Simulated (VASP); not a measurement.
# Pd (an interface model) in VASP: notebook

One crystal, Pd (an interface model), is run at these levels: PBE; tasks: relaxation of cell and atoms, single point.

Program: VASP 6.6.1. These are calculated values, not measurements. Logs are shortened: lines on timing, memory, paths and dates and some standing lists are left out, and cuts for length are marked.

**1. Starting point**

The cell holds a interface, 5 atoms: a = 2.786 Å, b = 2.786 Å, c = 11.372 Å, α = 90.00°, β = 90.00°, γ = 120.00°.

The cell was built by a generator and needn't be a form met in nature.

**2. Relaxation of cell and atoms, PBE**

Input file INCAR:

```
SYSTEM = Pd
  ALGO = Fast
  EDIFF = 1E-6
  EDIFFG = -0.01
  ENCUT = 700
  GGA = PE
  IBRION = 2
  ISIF = 3
  ISMEAR = 1
  KPAR = 2
  LASPH = .True.
  LATTICE_CONSTRAINTS = .FALSE. .FALSE. .TRUE.
  LCHARG = .False.
  LREAL = .False.
  LWAVE = .False.
  NELM = 120
  NSW = 90
  PREC = Accurate
  SIGMA = 0.1
```

Input file KPOINTS:

```
k-points
0
Gamma
  19 19 7
  0 0 0
```

Input file POSCAR:

```
Pd
1.0
    2.7855623000      0.0000000000      0.0000000000
   -1.3927812000      2.4123677800      0.0000000000
    0.0000000000      0.0000000000     11.3720113100
Pd
5
Direct
    0.0000000000      0.0000000000      0.0000000000
    0.3333330000      0.6666670000      0.1999999800
    0.6666670000      0.3333330000      0.3999999600
    0.0000000000      0.0000000000      0.5999999500
    0.3333330000      0.6666670000      0.7999999300
```

Potentials or basis: VASP PAW PBE potentials, release 64 (Pd).

Launch:

```console
> cat potpaw_PBE.64/Pd/POTCAR > POTCAR
> mpirun -np 2 vasp_std > vasp.out
```

OUTCAR:

```text
SYSTEM = Pd
   EDIFF = 1E-6
   EDIFFG = -0.01
   ENCUT = 700
   GGA = PE
   IBRION = 2
   ISIF = 3
   ISMEAR = 1
   LASPH = .True.
   LREAL = .False.
   NELM = 120
   NSW = 90
   PREC = Accurate

 ion  position               nearest neighbor table
   1  0.000  0.000  0.000-   2 2.79   5 2.79   2 2.79   2 2.79   5 2.79   5 2.79
   2  0.333  0.667  0.200-   3 2.79   1 2.79   3 2.79   1 2.79   1 2.79   3 2.79
   3  0.667  0.333  0.400-   2 2.79   2 2.79   4 2.79   4 2.79   4 2.79   2 2.79
   4  0.000  0.000  0.600-   5 2.79   3 2.79   5 2.79   5 2.79   3 2.79   3 2.79
   5  0.333  0.667  0.800-   4 2.79   1 2.79   4 2.79   4 2.79   1 2.79   1 2.79

  LATTYP: Found a hexagonal cell.
 ALAT       =     2.7855623000
 C/A-ratio  =     4.0824832064

  Lattice vectors:

 A1 = (   2.7855623000,   0.0000000000,   0.0000000000)
 A2 = (  -1.3927812000,   2.4123677800,   0.0000000000)
 A3 = (   0.0000000000,   0.0000000000,  11.3720113100)

Analysis of symmetry for initial positions (statically):
=====================================================================
 Subroutine PRICEL returns:
 Original cell was already a primitive cell.

 Routine SETGRP: Setting up the symmetry group for a
 hexagonal supercell.

 Subroutine GETGRP returns: Found 12 space group operations
 (whereof  6 operations were pure point group operations)
 out of a pool of 24 trial point group operations.

The static configuration has the point symmetry C_3v.
 The point group associated with its full space group is D_3d.

Analysis of symmetry for dynamics (positions and initial velocities):
=====================================================================
 Subroutine PRICEL returns:
 Original cell was already a primitive cell.

 Routine SETGRP: Setting up the symmetry group for a
 hexagonal supercell.

 Subroutine GETGRP returns: Found 12 space group operations
 (whereof  6 operations were pure point group operations)
 out of a pool of 24 trial point group operations.

The dynamic configuration has the point symmetry C_3v.
 The point group associated with its full space group is D_3d.

 Subroutine INISYM returns: Found 12 space group operations
 (whereof  6 operations are pure point group operations),
 and found     1 'primitive' translations

----------------------------------------------------------------------------------------

                                     Primitive cell
[... 107 lines left out ...]
   PSTRESS=    0.0 pullay stress
   NELECT =      50.0000    total number of electrons
   NUPDOWN=      -1.0000    fix difference up-down
   EMIN   =  10.00;   EMAX   =-10.00  energy-range for DOS
   EFERMI =   0.00;   METHOD = LEGACY
   ISMEAR =     1;   SIGMA  =   0.10  broadening in eV -4-tet -1-fermi 0-gaus
   EFERMI_NEDOS =   21; number of points for ismear=-14 and -15
   IALGO  =     68    algorithm
   IMIX   =      4    mixing-type and parameters
     AMIX     =   0.40;   BMIX     =  1.00
     AMIX_MAG =   1.60;   BMIX_MAG =  1.00
  volume/ion in A,a.u.               =      15.28       103.14
  Fermi-wavevector in a.u.,A,eV,Ry     =   1.421238  2.685751 27.482662  2.019919
  Thomas-Fermi vector in A             =   2.542069
   LORBIT       =      0    0 simple, 1 ext, 2 COOP (PROOUT), +10 PAW based schemes
   GGA     = PE    functional components
   LHFCALC =     F    Hartree Fock is set to
   AEXX    =    0.0000 exact exchange contribution
   IVDW    =     0    specifies the selected vdW correction
   LEPSILON=     F    determine dielectric tensor
   LRPA    =     F    only Hartree local field effects (RPA)
 conjugate gradient relaxation of ions
 non-spin polarized calculation
 RMM-DIIS sequential band-by-band and
 Methfessel and Paxton  Order N= 1 SIGMA  =   0.10
  energy-cutoff  :      700.00
  volume of cell :       76.42
 maximum number of plane-waves:      3259
   NGX = 13   NGY = 13   NGZ = 49

--------------------------------------- Ionic step        1  -------------------------------------------

 number of electron      50.0000009 magnetization

 Free energy of the ion-electron system (eV)
  ---------------------------------------------------
  ext. energy  EPLUGINS =         0.00000000
  ---------------------------------------------------
  free energy    TOTEN  =       -26.01948837 eV

  energy without entropy =      -26.01883910  energy(sigma->0) =      -26.01927194

------------------------ aborting loop because EDIFF is reached ----------------------------------------

  FORCE on cell =-STRESS in cart. coord.  units (eV):
  Direction    XX          YY          ZZ          XY          YZ          ZX
  --------------------------------------------------------------------------------------
  -------------------------------------------------------------------------------------
  Total       -0.0068678     -0.0068678      0.5319231      0.0000000      0.0000000      0.0000000
  in kB       -0.1439915     -0.1439915     11.1523335      0.0000000      0.0000000      0.0000000
  external PRESSURE =       3.6214502 kB  Pullay stress =       0.0000000 kB
[... 221 lines left out ...]
--------------------------------------- Ionic step        7  -------------------------------------------

 number of electron      50.0000006 magnetization

 Free energy of the ion-electron system (eV)
  ---------------------------------------------------
  ext. energy  EPLUGINS =         0.00000000
  ---------------------------------------------------
  free energy    TOTEN  =       -26.02228706 eV

  energy without entropy =      -26.02148416  energy(sigma->0) =      -26.02201943

 E-fermi :   9.1283     XC(G=0): -12.9367

 val. band max:        9.1280005473   @ k =   0.2105   0.0000   0.2857
 cond. band min:       9.1283106827   @ k =   0.4211   0.0000   0.2857
 fundamental gap:      0.0003101354
 Fermi energy:         9.1282501244

 k-point     1 :       0.0000    0.0000    0.0000
  band No.  band energies     occupation
      1       2.2891      2.00000
      2       3.4995      2.00000
      3       3.5024      2.00000
      4       4.1701      2.00000
      5       4.2019      2.00000
      6       6.2407      2.00000
[... 781 lines left out ...]
     29      14.0604      0.00000
     30      14.5595      0.00000

 [... further k-points ...]

------------------------ aborting loop because EDIFF is reached ----------------------------------------

  FORCE on cell =-STRESS in cart. coord.  units (eV):
  Direction    XX          YY          ZZ          XY          YZ          ZX
  --------------------------------------------------------------------------------------
  -------------------------------------------------------------------------------------
  Total       -0.2535448     -0.2535449      0.0146181      0.0000000      0.0000000      0.0000000
  in kB       -5.2931235     -5.2931237      0.3051744      0.0000001      0.0000000      0.0000000
  external PRESSURE =      -3.4270243 kB  Pullay stress =       0.0000000 kB
[... 20 lines left out ...]
  FREE ENERGIE OF THE ION-ELECTRON SYSTEM (eV)
  ---------------------------------------------------
  free  energy   TOTEN  =       -26.0222870616 eV

  energy  without entropy=      -26.0214841645  energy(sigma->0) =      -26.02201943

 reached required accuracy - stopping structural energy minimisation
```

OSZICAR:

```text
N       E                     dE             d eps       ncg     rms          rms(c)
DAV:   1     0.397801362236E+03    0.39780E+03   -0.30495E+04 15000   0.207E+03
DAV:   2    -0.154360167446E+02   -0.41324E+03   -0.39460E+03 16368   0.414E+02
DAV:   3    -0.272170175913E+02   -0.11781E+02   -0.11225E+02 16200   0.718E+01
DAV:   4    -0.273537724985E+02   -0.13675E+00   -0.13648E+00 15578   0.771E+00
[... 66 lines left out ...]
RMM:   4    -0.260223097380E+02    0.31667E-03   -0.19901E-04 15000   0.952E-02    0.350E-02
RMM:   5    -0.260223254606E+02   -0.15723E-04   -0.64176E-05 15000   0.505E-02    0.699E-02
RMM:   6    -0.260222886415E+02    0.36819E-04   -0.33391E-05 15000   0.374E-02    0.156E-02
RMM:   7    -0.260222870639E+02    0.15777E-05   -0.36886E-06  9977   0.121E-02    0.450E-03
RMM:   8    -0.260222870616E+02    0.22173E-08   -0.54033E-07  7936   0.438E-03
   7 F= -.26022287E+02 E0= -.26022019E+02  d E =-.770236E-03
```

CONTCAR:

```text
Pd
   1.00000000000000
     2.7855623000000000    0.0000000000000000    0.0000000000000000
    -1.3927811999999999    2.4123677799999999    0.0000000000000000
     0.0000000000000000    0.0000000000000000   11.4208107400269032
  Pd
     5
Direct
     0.0000000000000000    0.0000000000000000    0.0007543711479991
     0.3333330000000032    0.6666669999999968    0.2011282496872623
     0.6666669999999968    0.3333330000000032    0.3999999600000024
     0.0000000000000000    0.0000000000000000    0.5988716803127362
     0.3333330000000032    0.6666669999999968    0.7992455588519993

  0.00000000E+00  0.00000000E+00  0.00000000E+00
  0.00000000E+00  0.00000000E+00  0.00000000E+00
  0.00000000E+00  0.00000000E+00  0.00000000E+00
  0.00000000E+00  0.00000000E+00  0.00000000E+00
  0.00000000E+00  0.00000000E+00  0.00000000E+00
```

Run time: 31 min. Hardware: 2 MPI ranks of AMD EPYC 7R13 (Zen 3), shared host; peak memory 0.7 GiB.

What came out:

| Quantity | Value |
| --- | --- |
| Free energy | -26.0223 eV |
| Relaxed volume | 15.35 Å³/atom |
| Relaxed cell | a = 2.786 Å, b = 2.786 Å, c = 11.421 Å, α = 90.00°, β = 90.00°, γ = 120.00° |
| Space group after relaxing (to 0.05 Å) | P-3m1 (No. 164) |
| Energy gained by relaxing | 0.6 meV/atom |
| Ionic steps | 7 |
| Pressure after relaxing | -0.3 GPa |

Forces on the atoms (eV/Å):
```
Pd   0.000  0.000  0.001
Pd   0.000  0.000  0.003
Pd   0.000  0.000  0.000
Pd   0.000  0.000 -0.003
Pd   0.000  0.000 -0.001
```

Step by step:
| step | energy change (eV) | largest force (eV/Å) | pressure (GPa) | volume (Å³) |
| --- | --- | --- | --- | --- |
| 1 | 0.0000 | 0.0826 | 0.36 | 76.42 |
| 2 | -0.0020 | 0.0568 | -0.50 | 76.81 |
| 3 | -0.0020 | 0.0552 | -0.55 | 76.84 |
| 4 | -0.0025 | 0.0350 | -0.48 | 76.80 |
| 5 | -0.0027 | 0.0141 | -0.40 | 76.77 |
| 6 | -0.0026 | 0.0266 | -0.25 | 76.70 |
| 7 | -0.0028 | 0.0027 | -0.34 | 76.75 |

Final structure:
```
CELL_PARAMETERS angstrom
2.78556 0.00000 0.00000
-1.39278 2.41237 0.00000
0.00000 0.00000 11.42081
ATOMIC_POSITIONS crystal
Pd 0.00000 0.00000 0.00075
Pd 0.33333 0.66667 0.20113
Pd 0.66667 0.33333 0.40000
Pd 0.00000 0.00000 0.59887
Pd 0.33333 0.66667 0.79925
```

Levels at points of the mesh, in eV from the Fermi level:
| k point | band 21 | band 22 | band 23 | band 24 | band 25 | band 26 | band 27 | band 28 | band 29 | band 30 |
| --- | --- | --- | --- | --- | --- | --- | --- | --- | --- | --- |
| (0.00, 0.00, 0.00) | -1.08 | -1.08 | -1.01 | -1.01 | -0.34 | -0.34 | -0.29 | -0.26 | -0.18 | -0.18 |

Caveat: the bands computed are all filled at some k points, so no gap is given.

**3. Single point, PBE**

This run uses another cell than the first one, of 15.35 Å³/atom, 1.004 times its volume.

Input file INCAR:

```
  PREC = Accurate
  ENCUT = 700
  EDIFF = 1E-6
  ISMEAR = 1
  SIGMA = 0.1
  LREAL = F
  LASPH = T
  NELM = 100
  ALGO = Fast
  ISIF = 2
  LWAVE = F
  LCHARG = F
  GGA = PE
  KPAR = 2
```

Input file KPOINTS:

```
Automatic mesh
0
Gamma
  19 19 7
```

Input file POSCAR:

```
Pd                                      
1.0
    2.7855623000      0.0000000000      0.0000000000
   -1.3927812000      2.4123677800      0.0000000000
    0.0000000000      0.0000000000     11.4208107400
  Pd            
     5
Direct
     0.0000000000000000    0.0000000000000000    0.0007543711479991
     0.3333330000000032    0.6666669999999968    0.2011282496872623
     0.6666669999999968    0.3333330000000032    0.3999999600000024
     0.0000000000000000    0.0000000000000000    0.5988716803127362
     0.3333330000000032    0.6666669999999968    0.7992455588519993
```

Potentials or basis: VASP PAW PBE potentials, release 64 (Pd).

Launch:

```console
> cat potpaw_PBE.64/Pd/POTCAR > POTCAR
> mpirun -np 2 vasp_std > vasp.out
```

Run time: 7.6 min. Hardware: 2 MPI ranks of AMD EPYC 7R13 (Zen 3), shared host; peak memory 0.69 GiB.

Results (log left out):

* Free energy: -26.0223 eV
* Pressure: -0.4 GPa

Forces in eV/Å, atoms in the order of the input:
```
Pd   0.000  0.000  0.001
Pd   0.000  0.000  0.002
Pd   0.000  0.000  0.000
Pd   0.000  0.000 -0.002
Pd   0.000  0.000 -0.001
```

Stress tensor (GPa, compression positive):
```
-0.54  0.00  0.00
 0.00 -0.54  0.00
 0.00  0.00  0.03
```

Levels at points of the mesh, in eV from the Fermi level:
```csv
k point,band 23,band 24,band 25,band 26,band 27,band 28
"(0.00, 0.00, 0.00)",-1.01,-1.01,-0.34,-0.34,-0.28,-0.26
```

Caveat: the bands computed are all filled at some k points, so no gap is given.
